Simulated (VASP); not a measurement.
**KCl in VASP: one cell, several levels of theory**

KCl in the rocksalt structure is computed at one geometry. Runs: HSE06, PBE0. The results are then set beside those of the unnamed code for the same cell.

Program: VASP 6.6.1. PAW datasets, plane waves. (Simulation; spin polarisation is off.)

**Experimental background.**

A printed reference work, monograph reports, for a bulk crystal of KCl: band gap 8.68 eV.

How close the calculation comes is told below.

### Step 1. The cell

The cell comes from an earlier relaxation with r2SCAN in another program.

The symmetry is Fm-3m (No. 225, cubic); conventional cell a = 6.290 Å, 31.10 Å³ an atom. Around K lie 6 Cl at 3.14 Å; around Cl lie 6 K at 3.14 Å.

As a file:

```cif
data_structure
_symmetry_space_group_name_H-M 'P 1'
_symmetry_Int_Tables_number 1
_cell_length_a 4.4475
_cell_length_b 4.4475
_cell_length_c 4.4475
_cell_angle_alpha 60.000
_cell_angle_beta 60.000
_cell_angle_gamma 60.000
_cell_volume 62.21
loop_
_atom_site_label
_atom_site_type_symbol
_atom_site_fract_x
_atom_site_fract_y
_atom_site_fract_z
_atom_site_occupancy
K1 K 0.00000 0.00000 0.00000 1
Cl1 Cl 0.50000 0.50000 0.50000 1
```

### Step 2. HSE06

A PBE run in the same folder leaves the orbitals that the hybrid reads.

Input file INCAR (PBE start):

```
ENCUT = 520.000000
SIGMA = 0.010000
EDIFF = 1.00e-05
GGA = PE
PREC = Accurate
ISMEAR = 0
NBANDS = 15
NELM = 120
LASPH = .TRUE.
LCHARG = .FALSE.
LWAVE = .TRUE.
LREAL = .FALSE.
```

Input file INCAR:

```
AEXX = 0.250000
ENCUT = 520.000000
HFSCREEN = 0.207900
SIGMA = 0.010000
EDIFF = 1.00e-07
ALGO = Normal
GGA = PE
PREC = Accurate
PRECFOCK = Fast
IBRION = -1
ISIF = 2
ISMEAR = 0
ISTART = 1
NBANDS = 15
NELM = 120
NSW = 0
LASPH = .TRUE.
LCHARG = .FALSE.
LHFCALC = .TRUE.
LWAVE = .FALSE.
LREAL = .FALSE.
```

Input file KPOINTS:

```
KPOINTS created by Atomic Simulation Environment
0
Gamma
6 6 6
0 0 0
```

Input file KPOINTS_OPT:

```
special points
6
Reciprocal
0.0000000000 0.0000000000 0.0000000000 1
0.5000000000 0.0000000000 0.5000000000 1
0.5000000000 0.2500000000 0.7500000000 1
0.3750000000 0.3750000000 0.7500000000 1
0.5000000000 0.5000000000 0.5000000000 1
0.6250000000 0.2500000000 0.6250000000 1
```

Input file POSCAR:

```
K  Cl
 1.0000000000000000
     0.0000000000000000    3.1448483195468158    3.1448483195468158
     3.1448483195468158    0.0000000000000000    3.1448483195468158
     3.1448483195468158    3.1448483195468158    0.0000000000000000
 K   Cl
   1   1
Cartesian
 -0.0000000000000000 -0.0000000000000000 -0.0000000000000000
  3.1448483195468158  3.1448483195468158  3.1448483195468158
```

Potentials: the recommended PBE PAW datasets, 16 valence electrons in the neutral cell.

On the command line:

```sh
$ mpirun -np 1 vasp_std
```

The files below are those of the last stage.

Printed to the terminal (iteration lines stand in OSZICAR):

```text
POSCAR found type information on POSCAR K Cl
 POSCAR found :  2 types and       2 ions
 LDA part: xc-table for (Slater+PW92), standard interpolation
 found WAVECAR, reading the header
 POSCAR, INCAR and KPOINTS ok, starting setup
 FFT: planning ... GRIDC
 FFT: planning ... GRID_SOFT
 FFT: planning ... GRID
 reading WAVECAR
 the WAVECAR file was read successfully
 initial charge from wavefunction
 entering main loop
 Start KPOINTS_OPT (optional k-point list driver)
k-point batch [1-6\6]
```

OSZICAR:

```text
N       E                     dE             d eps       ncg     rms          rms(c)
DAV:   1    -0.786373903763E+01   -0.78637E+01   -0.11112E-01   522   0.353E+00    0.117E+00
DAV:   2    -0.786496044104E+01   -0.12214E-02   -0.50314E-03   655   0.552E-01    0.704E-01
DAV:   3    -0.786478069521E+01    0.17975E-03   -0.37223E-04   642   0.160E-01    0.400E-01
DAV:   4    -0.786474835608E+01    0.32339E-04   -0.78884E-05   707   0.710E-02    0.229E-01
DAV:   5    -0.786474108391E+01    0.72722E-05   -0.12669E-05   731   0.288E-02    0.132E-01
DAV:   6    -0.786473890986E+01    0.21740E-05   -0.33606E-06   670   0.153E-02    0.773E-02
DAV:   7    -0.786473848495E+01    0.42492E-06   -0.13757E-06   609   0.972E-03    0.455E-02
DAV:   8    -0.786473852548E+01   -0.40534E-07   -0.53435E-07   571   0.616E-03
   1 F= -.78647385E+01 E0= -.78647385E+01  d E =-.160327-105
       N       E                     dE             ncg
DAV:   1    -0.245818950911E+03   -0.31442E+04      180
DAV:   2    -0.913044742058E+03   -0.66723E+03      243
DAV:   3    -0.967225906548E+03   -0.54181E+02      243
DAV:   4    -0.968900404212E+03   -0.16745E+01      270
DAV:   5    -0.968926776531E+03   -0.26372E-01      243
DAV:   6    -0.968927243078E+03   -0.46655E-03      291
DAV:   7    -0.968927252473E+03   -0.93944E-05      250
DAV:   8    -0.968927252563E+03   -0.90551E-07      220
```

The lines after F= are the extra pass for the points of KPOINTS_OPT, at fixed density; their E is not a total energy.

OUTCAR, selected sections:

```text
k-points           NKPTS =     16   k-points in BZ     NKDIM =    216   number of bands    NBANDS=     15

   NELECT =      16.0000    total number of electrons

   dimension x,y,z NGX =    36 NGY =   36 NGZ =   36
   dimension x,y,z NGXF=    72 NGYF=   72 NGZF=   72

  energy-cutoff  :      520.00
  volume of cell :       62.21
      direct lattice vectors                 reciprocal lattice vectors
     0.000000000  3.144848320  3.144848320    -0.158990180  0.158990180  0.158990180
     3.144848320  0.000000000  3.144848320     0.158990180 -0.158990180  0.158990180
     3.144848320  3.144848320  0.000000000     0.158990180  0.158990180 -0.158990180

 k-points in reciprocal lattice and weights: KPOINTS created by Atomic Simulation Env
   0.00000000  0.00000000  0.00000000       0.005
   0.16666667  0.00000000  0.00000000       0.037
   0.33333333  0.00000000  0.00000000       0.037
   0.50000000  0.00000000  0.00000000       0.019
   0.16666667  0.16666667  0.00000000       0.028
   0.33333333  0.16666667  0.00000000       0.111
   0.50000000  0.16666667  0.00000000       0.111
  -0.33333333  0.16666667  0.00000000       0.111
[... 8 more k-points ...]

 E-fermi :  -2.6714

 k-point     1 :       0.0000    0.0000    0.0000
  band No.  band energies     occupation
      1     -32.0800      2.00000
      2     -16.0894      2.00000
      3     -14.1889      2.00000
      4     -14.1889      2.00000
      5     -14.1889      2.00000
      6      -2.8244      2.00000
      7      -2.8244      2.00000
      8      -2.8244      2.00000
      9       3.6769      0.00000
     10       7.0913      0.00000
     11       7.0913      0.00000
     12       7.0913      0.00000
     13       8.0998      0.00000
     14       8.0998      0.00000
     15      11.4302      0.00000

 k-point     2 :       0.1667    0.0000    0.0000
  band No.  band energies     occupation
      1     -32.0773      2.00000
      2     -16.1314      2.00000
      3     -14.1906      2.00000
      4     -14.1906      2.00000
      5     -14.1297      2.00000
      6      -3.1436      2.00000
      7      -2.9125      2.00000
      8      -2.9125      2.00000
      9       4.3239      0.00000
     10       6.8670      0.00000
     11       7.4584      0.00000
     12       7.4584      0.00000
     13       8.4908      0.00000
     14       8.4908      0.00000
     15      12.5185      0.00000

 k-point     3 :       0.3333    0.0000    0.0000
  band No.  band energies     occupation
      1     -32.0717      2.00000
      2     -16.2087      2.00000
      3     -14.1940      2.00000
      4     -14.1940      2.00000
      5     -14.0167      2.00000
      6      -3.6865      2.00000
      7      -3.0806      2.00000
      8      -3.0806      2.00000
      9       5.5678      0.00000
     10       6.9082      0.00000
     11       8.4612      0.00000
     12       8.4612      0.00000
     13       9.4745      0.00000
     14       9.4745      0.00000
     15      11.8173      0.00000

 k-point     4 :       0.5000    0.0000    0.0000
  band No.  band energies     occupation
      1     -32.0689      2.00000
      2     -16.2448      2.00000
      3     -14.1957      2.00000
      4     -14.1957      2.00000
      5     -13.9626      2.00000
      6      -3.9255      2.00000
      7      -3.1610      2.00000
      8      -3.1610      2.00000
      9       6.0798      0.00000
     10       7.2813      0.00000
     11       9.4931      0.00000
     12       9.4931      0.00000
     13      10.0760      0.00000
     14      10.0760      0.00000
     15      11.2131      0.00000

 k-point     5 :       0.1667    0.1667    0.0000
  band No.  band energies     occupation
      1     -32.0764      2.00000
      2     -16.1252      2.00000
      3     -14.2031      2.00000
      4     -14.2031      2.00000
      5     -14.1198      2.00000
      6      -3.2432      2.00000
      7      -2.8981      2.00000
      8      -2.8981      2.00000
      9       4.4700      0.00000
     10       6.3569      0.00000
     11       7.8386      0.00000
     12       7.8386      0.00000
     13       8.3326      0.00000
     14       8.8238      0.00000
     15      12.8244      0.00000

 k-point     6 :       0.3333    0.1667    0.0000
  band No.  band energies     occupation
      1     -32.0718      2.00000
      2     -16.1532      2.00000
      3     -14.2121      2.00000
      4     -14.2092      2.00000
      5     -14.0815      2.00000
      6      -3.5553      2.00000
      7      -3.0612      2.00000
      8      -3.0130      2.00000
      9       5.4870      0.00000
     10       6.1718      0.00000
     11       8.6159      0.00000
     12       8.7804      0.00000
     13       8.9345      0.00000
     14       9.4351      0.00000
     15      11.7154      0.00000

 k-point     7 :       0.5000    0.1667    0.0000
  band No.  band energies     occupation
      1     -32.0681      2.00000
      2     -16.1850      2.00000
      3     -14.2243      2.00000
      4     -14.2086      2.00000
      5     -14.0339      2.00000
      6      -3.7653      2.00000
      7      -3.2159      2.00000
      8      -3.1373      2.00000
      9       6.1844      0.00000
     10       6.9738      0.00000
     11       9.1240      0.00000
     12       9.3597      0.00000
     13       9.6649      0.00000
     14      10.0416      0.00000
     15      10.9719      0.00000

 k-point     8 :      -0.3333    0.1667    0.0000
  band No.  band energies     occupation
      1     -32.0690      2.00000
      2     -16.1904      2.00000
      3     -14.2356      2.00000
      4     -14.1961      2.00000
      5     -14.0200      2.00000
      6      -3.7396      2.00000
      7      -3.1642      2.00000
      8      -3.1513      2.00000
      9       6.1404      0.00000
     10       6.9087      0.00000
     11       8.7750      0.00000
     12       8.9098      0.00000
     13       9.3702      0.00000
     14      10.4904      0.00000
     15      11.0455      0.00000

[... the tables of k-points 9 to 16 left out ...]

  Total        0.2008476      0.2008476      0.2008476      0.0000000     -0.0000000      0.0000000
  in kB        5.1730681      5.1730681      5.1730681      0.0000000     -0.0000000      0.0000000
  external PRESSURE =       5.1730681 kB  Pullay stress =       0.0000000 kB

 POSITION                                       TOTAL-FORCE (eV/Angst)
 -----------------------------------------------------------------------------------
      0.00000      0.00000      0.00000         0.000000      0.000000      0.000000
      3.14485      3.14485      3.14485        -0.000000     -0.000000     -0.000000
 -----------------------------------------------------------------------------------
    total drift:                                0.000000      0.000000      0.000000

  FREE ENERGIE OF THE ION-ELECTRON SYSTEM (eV)
  ---------------------------------------------------
  free  energy   TOTEN  =        -7.8647385255 eV

  energy  without entropy=       -7.8647385255  energy(sigma->0) =       -7.86473853
```

Hardware: 1 MPI rank of Intel Xeon Platinum 8488C, shared host.

The levels at the points of KPOINTS_OPT are read from vasprun.xml.

Band energies at the special points (eV, zero at the top of v, the last band that the electrons fill by count):

```tsv
point	v−1	v	c	c+1
Γ	0.00	0.00	6.50	9.92
X	-0.24	-0.24	7.89	9.83
W	-0.50	-0.50	9.46	9.46
K	-0.58	-0.31	8.67	10.53
L	-0.34	-0.34	8.90	10.11
U	-0.58	-0.31	8.67	10.53
```

HSE06 gives a direct gap of 6.50 eV at Γ. The pressure is 0.52 GPa; the forces vanish within 0.01 eV/Å.

(Part 1 of 2 ends here.)

Wall-clock times with 2 atoms in the input: PBE0 single point, 40 min; HSE06 single point, 42 min. They ran on one MPI rank of Intel Xeon Platinum 8488C. This isn't a like-for-like benchmark. The machines were shared, so the times are rough.
